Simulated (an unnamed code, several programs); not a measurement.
Cu2Se built on the antifluorite prototype, relaxed with PBE in the unnamed code (plane waves, PAW): it is cubic, Fm-3m (No. 225); conventional cell a = 5.835 Å, 16.55 Å³ an atom. Se is surrounded by 8 Cu at 2.53 Å; Cu is surrounded by 4 Se at 2.53 Å. The cell was then scaled with its shape and fractional coordinates held. Computed, not measured; no magnetism was allowed, and whether the structure is a known phase isn't checked.

```csv
V (Å³/atom),E (meV/atom)
15.561,17.26
16.555,0.00
17.051,3.57
17.548,13.46
```

Q: Pass a cubic E = c₀ + c₁u + c₂u² + c₃u³, with u = V − 16.679 Å³, through these points.

A: c₀ = 0.23, c₁ = +3.711, c₂ = 14.867, c₃ = -1.8586 (meV and Å³).

Q: Where is the minimum, and what bulk modulus follows?

A: dE/du = 0 at u = -0.122, so V₀ = 16.56 Å³. B = V₀ d²E/dV² = 16.56 × (2c₂ + 6c₃u) = 16.56 × 31.095 = 515 meV/Å³, and 1 meV/Å³ is 0.16022 GPa: 82 GPa. A third-order Birch-Murnaghan fit to all five points gives 16.56 Å³ and 82 GPa.

Q: Predict the energy and the pressure at the withheld volume, 16.058 Å³.

A: With u = -0.621: E ≈ 4.10 meV and P = −dE/dV ≈ +2.71 GPa. The run gives 4.09 meV and, from its stress, +2.70 GPa.

Cost: 5 of the runs behind this (PBE single point; inputs of 3 atoms) took 0.83 to 0.87 s of wall time each (median 0.85 s), on 2 threads of Arm Neoverse V1. Launch command: `dft run input.yaml --threads 2 --pin off --max-ram 2764MiB --backend cpu --events-out ev --progress --plain --runs-dir out`. The hosts were shared, and the unnamed code was a development build.
